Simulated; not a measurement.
## Be and Zn on the sites of zinc blende: ordering energies of Be₂ZnO₃

All numbers below come from DFT PBE, scalar-relativistic, plane waves, PAW. All cells share a 420 eV cutoff and Γ-centred k meshes spaced about 0.3 Å⁻¹ or finer (0.25 for metals, 2π included). No spin polarisation.

Temperature and zero-point effects are left out. Each row is a relaxed arrangement of Be and Zn on shared sites of the zinc blende type. The column n gives the unlike atoms among the 12 nearest shared sites, averaged over those sites; energies count from the lowest row.

```json
{"row": "1", "space group": "P3m1 (No. 156)", "source": "invented", "atoms": "6", "n (of 12)": "4.00", "V (Å³/atom)": "8.62", "gap on mesh (eV)": "2.44", "ΔE (meV/atom)": "91"}
{"row": "2", "space group": "I-4m2 (No. 119)", "source": "invented", "atoms": "6", "n (of 12)": "5.33", "V (Å³/atom)": "8.53", "gap on mesh (eV)": "3.08", "ΔE (meV/atom)": "?"}
{"row": "3", "space group": "Imm2 (No. 44)", "source": "invented", "atoms": "6", "n (of 12)": "6.67", "V (Å³/atom)": "8.46", "gap on mesh (eV)": "3.19", "ΔE (meV/atom)": "0"}
{"row": "4", "space group": "Cc (No. 9)", "source": "invented", "atoms": "12", "n (of 12)": "6.67", "V (Å³/atom)": "8.49", "gap on mesh (eV)": "3.55", "ΔE (meV/atom)": "9"}
```

The cell of row 2:

```cif
data_structure
_symmetry_space_group_name_H-M 'P 1'
_symmetry_Int_Tables_number 1
_cell_length_a 6.6392
_cell_length_b 6.6392
_cell_length_c 6.6392
_cell_angle_alpha 155.257
_cell_angle_beta 155.257
_cell_angle_gamma 35.275
_cell_volume 51.21
loop_
_atom_site_label
_atom_site_type_symbol
_atom_site_fract_x
_atom_site_fract_y
_atom_site_fract_z
_atom_site_occupancy
Be1 Be 0.32212 0.32212 0.00000 1
Be2 Be 0.67788 0.67788 0.00000 1
Zn1 Zn 0.00000 0.00000 0.00000 1
O1 O 0.89311 0.39311 0.50000 1
O2 O 0.60689 0.10689 0.50000 1
O3 O 0.25000 0.75000 0.50000 1
```

**Question.** Estimate the missing energy, and say where the row ranks.

**Answer.** 31 meV/atom, above row 4 and below row 1. The energy falls with n on the whole, though n alone doesn't fix it. Rows 3 and 4 share n and still differ by 9 meV/atom, so farther pairs, strain or a change of electronic state count too. Row 2: Be is surrounded by 4 O at 1.68–1.69 Å; Zn has 4 O at 1.96 Å; O on a site of symmetry 2mm is surrounded by 2 Be at 1.68 Å and 2 Zn at 1.96 Å; around O on a site of symmetry -4m2 lie 4 Be at 1.69 Å.

Kohn–Sham gaps at this level usually fall short of measured ones. The lowest form computed is outside the table: Cmc2_1, 34 meV/atom below the lowest row. Only small cells were tried; in real samples the shared sites are often disordered. Some structure types and database cells were kept out of the candidates from the start, so a known form may be missing.

Wall time of the runs, where recorded: PBE cell relaxation (10 runs, 6 to 12 atoms), 8.2 s to 2.1 min each on one thread; PBE phonon run, 19 min on 3 threads. They ran on Intel Xeon Platinum 8488C (Sapphire Rapids). Launch command of the longest: `dft run input.yaml --threads 3 --pin off --max-ram 7680MiB --backend cpu --events-out ev --progress --plain --runs-dir out`. The times give a sense of scale, and aren't a controlled comparison. The hosts were shared with other jobs. The program was a development build.
